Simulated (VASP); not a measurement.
Runs of VASP 6.6.1 on S. Symmetry: Fd-3m, No. 227, cubic system. The conventional cell has a = 5.792 Å, b = 5.792 Å, c = 5.792 Å, α = 90.00°, β = 90.00°, γ = 90.00°. S (site symmetry -43m) has 4 S at 2.51 Å as nearest neighbours. This isn't the form of S at room conditions, which is orthorhombic, of S8 rings.

| task | level | potentials or basis | cell | cutoff (eV) | gap on the mesh (eV) | pressure (GPa) |
| --- | --- | --- | --- | --- | --- | --- |
| single point | r2SCAN | VASP PAW PBE potentials, release 64 (S) | as given | 520 | none | -0.9 |
| single point | LDA | VASP PAW LDA potentials, release 64 (S) | functional lda, volume scaled by 1.04 | 520 | none | -5.2 |
| single point | PBE | VASP PAW PBE potentials, release 64 (S) | cell and atoms relaxed from a first guess | 520 | none | (a) |
| electric field gradients | r2SCAN | VASP PAW PBE potentials, release 64 (S) | as given | 520 | none | -0.9 |
| relaxation of cell and atoms | PBE | VASP PAW PBE potentials, release 64 (S) | relaxed from: cell and atoms relaxed from a first guess | 600 | none | 0.0 |

Alike in all rows: no spin polarisation; k mesh 12 × 12 × 12; smearing fermi-dirac 0.05 eV.

**Question.** Fill in the values left out.

**Answer.** (a) -0.1.

Caveats: the PAW data sets were made with another functional, which shifts forces and pressure a little (some runs).

A gap of «none» marks a metal or a gap under the smearing width.

Time and hardware: 5 timed runs behind this (inputs of 2 atoms) took 14 s to 2.1 min of wall time each (median 43 s), on one MPI rank of Intel Xeon Platinum 8375C (Ice Lake). Of these: LDA single point, 14 s; PBE single point, 28 s; PBE cell relaxation, 43 s; r2SCAN single point, 88 s. Launch command: `mpirun -np 1 vasp_std > vasp.out`. Each time covers all that its run computed. The hosts were shared, so the times are rough.
